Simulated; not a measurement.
# An added Si started as a split pair with a Si atom in α-quartz SiO2, 73 atoms, charge +4

All numbers come from an electronic-structure code (PAW, plane waves, no spin–orbit coupling) at the single k point (¼, ¼, ¼) without its symmetry partners. The atoms were relaxed with PBEsol in a fixed cell; other functionals are single points on those atoms unless said otherwise. The valence top and gap of the host come from its small cell on a dense mesh, with the band extrema sought between the mesh points, lined up by the mean potential, PBEsol gap 5.72 eV, HSE06 gap 7.67 eV. The charge correction uses an assumed dielectric constant of 4.5.

Relaxed structure:

```yaml
crystal:
  lattice:
    - [9.90164, 0.00000, 0.00000]
    - [-4.95082, 8.57507, 0.00000]
    - [0.00000, 0.00000, 10.88588]
  atoms:
    - { symbol: Si, position: [0.25027, 0.01707, 0.17070] }
    - { symbol: Si, position: [0.22222, 0.97382, 0.66853] }
    - { symbol: Si, position: [0.24121, 0.50287, 0.16776] }
    - { symbol: Si, position: [0.24217, 0.50175, 0.67781] }
    - { symbol: Si, position: [0.70822, 0.00516, 0.14664] }
    - { symbol: Si, position: [0.73811, 0.99603, 0.67422] }
    - { symbol: Si, position: [0.73567, 0.50846, 0.16560] }
    - { symbol: Si, position: [0.74994, 0.48940, 0.67493] }
    - { symbol: Si, position: [0.97980, 0.22562, 0.32036] }
    - { symbol: Si, position: [0.00216, 0.23680, 0.83492] }
    - { symbol: Si, position: [0.01685, 0.73861, 0.32133] }
    - { symbol: Si, position: [0.99823, 0.73190, 0.85206] }
    - { symbol: Si, position: [0.51549, 0.24574, 0.33554] }
    - { symbol: Si, position: [0.48572, 0.23913, 0.82952] }
    - { symbol: Si, position: [0.49417, 0.74125, 0.31957] }
    - { symbol: Si, position: [0.50011, 0.73679, 0.84215] }
    - { symbol: Si, position: [0.26734, 0.27645, 0.00258] }
    - { symbol: Si, position: [0.01903, 0.01190, 0.49425] }
    - { symbol: Si, position: [0.27285, 0.77339, 0.00999] }
    - { symbol: Si, position: [0.27258, 0.75960, 0.50032] }
    - { symbol: Si, position: [0.76118, 0.27900, 0.98514] }
    - { symbol: Si, position: [0.77742, 0.25928, 0.49682] }
    - { symbol: Si, position: [0.76497, 0.77404, 0.00462] }
    - { symbol: Si, position: [0.75570, 0.75191, 0.48625] }
    - { symbol: Si, position: [0.48271, 0.41924, 0.56958] }
    - { symbol: O, position: [0.22503, 0.15233, 0.11276] }
    - { symbol: O, position: [0.15548, 0.07300, 0.59169] }
    - { symbol: O, position: [0.21699, 0.64478, 0.11990] }
    - { symbol: O, position: [0.21045, 0.62064, 0.60016] }
    - { symbol: O, position: [0.67440, 0.12873, 0.07458] }
    - { symbol: O, position: [0.71124, 0.11375, 0.59248] }
    - { symbol: O, position: [0.70985, 0.64655, 0.11459] }
    - { symbol: O, position: [0.68118, 0.59226, 0.57683] }
    - { symbol: O, position: [0.36826, 0.08540, 0.28855] }
    - { symbol: O, position: [0.35203, 0.08479, 0.76673] }
    - { symbol: O, position: [0.36792, 0.56724, 0.27900] }
    - { symbol: O, position: [0.35350, 0.57467, 0.79556] }
    - { symbol: O, position: [0.82172, 0.08912, 0.26272] }
    - { symbol: O, position: [0.86896, 0.06923, 0.77709] }
    - { symbol: O, position: [0.86394, 0.58270, 0.27977] }
    - { symbol: O, position: [0.84677, 0.57288, 0.79193] }
    - { symbol: O, position: [0.46754, 0.31771, 0.45515] }
    - { symbol: O, position: [0.42875, 0.31117, 0.93294] }
    - { symbol: O, position: [0.43501, 0.79893, 0.43623] }
    - { symbol: O, position: [0.43492, 0.81342, 0.93993] }
    - { symbol: O, position: [0.94342, 0.30200, 0.43935] }
    - { symbol: O, position: [0.92344, 0.30409, 0.92887] }
    - { symbol: O, position: [0.94230, 0.81724, 0.44116] }
    - { symbol: O, position: [0.93022, 0.80437, 0.94878] }
    - { symbol: O, position: [0.05948, 0.12920, 0.38465] }
    - { symbol: O, position: [0.12916, 0.20574, 0.90116] }
    - { symbol: O, position: [0.13537, 0.70767, 0.39738] }
    - { symbol: O, position: [0.13038, 0.70271, 0.90948] }
    - { symbol: O, position: [0.65045, 0.21704, 0.39024] }
    - { symbol: O, position: [0.64724, 0.24764, 0.86263] }
    - { symbol: O, position: [0.64023, 0.72301, 0.37928] }
    - { symbol: O, position: [0.63343, 0.70549, 0.89665] }
    - { symbol: O, position: [0.08373, 0.35612, 0.22239] }
    - { symbol: O, position: [0.07911, 0.35185, 0.71656] }
    - { symbol: O, position: [0.08369, 0.88017, 0.22751] }
    - { symbol: O, position: [0.06546, 0.83674, 0.72859] }
    - { symbol: O, position: [0.57633, 0.37425, 0.22785] }
    - { symbol: O, position: [0.55275, 0.37218, 0.70004] }
    - { symbol: O, position: [0.55061, 0.86245, 0.20705] }
    - { symbol: O, position: [0.57951, 0.84586, 0.71673] }
    - { symbol: O, position: [0.30224, 0.44323, 0.05397] }
    - { symbol: O, position: [0.34481, 0.45077, 0.58711] }
    - { symbol: O, position: [0.30484, 0.93922, 0.06557] }
    - { symbol: O, position: [0.30210, 0.91737, 0.56863] }
    - { symbol: O, position: [0.79402, 0.43606, 0.05766] }
    - { symbol: O, position: [0.80837, 0.41319, 0.57748] }
    - { symbol: O, position: [0.78897, 0.93820, 0.05438] }
    - { symbol: O, position: [0.82855, 0.92469, 0.56329] }
```

Chemical potentials μ are those of reference phases of the elements at zero temperature by the same functional (the usual solids, diamond for C, grey Sn, and the molecules H2, N2, O2, F2, Cl2, Br2 and S8).

```csv
functional,E(defect) − E(host) − Σ nμ + q·E_VBM (eV),monopole (eV),alignment (eV),formation energy at E_F = VBM (eV),moment (μB),"wall time, shared host"
PBEsol,-8.07,7.45,-1.72,-2.34,0 (no spin),13 s on NVIDIA GB300 (relaxation)
HSE06,-12.33,7.45,-1.72,-6.60,0 (no spin),17 s on NVIDIA GB300
```

HSE06 one-electron levels near the gap (the ten most localised at most), from the host's valence top, not corrected for the charge's images:

| level (eV) | spin | filling | atoms sharing it | element of the atom with most weight |
| --- | --- | --- | --- | --- |
| 0.41 | both | 2.00 | 22.3 | spread |
| 0.49 | both | 2.00 | 22.2 | spread |
| 0.64 | both | 2.00 | 23.1 | spread |
| 0.70 | both | 2.00 | 21.2 | O |
| 0.79 | both | 2.00 | 22.6 | spread |
| 0.85 | both | 2.00 | 19.1 | O |
| 0.91 | both | 2.00 | 17.1 | O |
| 1.01 | both | 2.00 | 16.6 | O |
| 1.02 | both | 2.00 | 16.0 | O |
| 7.41 | both | 0.00 | 15.5 | Si |

All elements are taken at their own reference at once; growth conditions shift these energies, within the limits that competing phases set.

One k point and a cell of this size can leave errors of several tenths of an eV in such numbers.
